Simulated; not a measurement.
# Is this SrTlF3 structure stable?

It was reached by relaxing an invented guess, and it needn't be the stable form of this composition.

The calculation used DFT PBE, scalar-relativistic, plane waves, PAW. Cutoff 420 eV, Γ-centred 6×6×4 mesh (10-atom cell), Gaussian smearing of 0.02 eV, no spin polarisation.

```cif
data_structure
_symmetry_space_group_name_H-M 'Pc'
_symmetry_Int_Tables_number 7
_cell_length_a 4.8185
_cell_length_b 4.8045
_cell_length_c 9.6609
_cell_angle_alpha 90.000
_cell_angle_beta 91.041
_cell_angle_gamma 90.000
_cell_volume 223.62
loop_
_atom_site_label
_atom_site_type_symbol
_atom_site_symmetry_multiplicity
_atom_site_Wyckoff_symbol
_atom_site_fract_x
_atom_site_fract_y
_atom_site_fract_z
_atom_site_occupancy
Sr1 Sr 2 a 0.50676 0.00047 0.74613 1
Tl1 Tl 2 a 0.07694 0.56239 0.95846 1
F1 F 2 a 0.45875 0.94879 0.99903 1
F2 F 2 a 0.45364 0.49723 0.77123 1
F3 F 2 a 0.00190 0.96357 0.77489 1
```

The zero of energy is the elements' standard structures at the same level (F₂ as a molecule); no fitted shifts are applied.

Problem. These tests were run: energy against the elements; phonons on a 2×2×1 q mesh; elastic tensor. What do they show?

Solution.

```tsv
test	result
energy against the elements	−2.989 eV/atom
phonons on a 2×2×1 q mesh	imaginary modes down to 34i cm⁻¹
elastic tensor	least eigenvalue 9 GPa
```

It fails one test: phonons on a 2×2×1 q mesh. So it isn't even a local minimum.

Spin–orbit coupling, which can matter for Tl, is left out. The run for the phonons used a 6×6×4 k mesh. The run for the elastic tensor used a 6×6×4 k mesh.

Wall time of the runs, where recorded: PBE single point (10 atoms), 4.8 s; PBE cell relaxation (10 atoms), 36 s; PBE elastic-constant run (10 atoms), 22 min; PBE phonon run, 25 min. They ran on 4 threads of Intel Xeon Platinum 8488C (Sapphire Rapids). Launch command: `dft run input.yaml --threads 4 --pin off --max-ram 8192MiB --backend cpu --events-out ev --progress --plain --runs-dir out`. The times give a sense of scale, and aren't a controlled comparison. The hosts were shared, and the program was a development build.
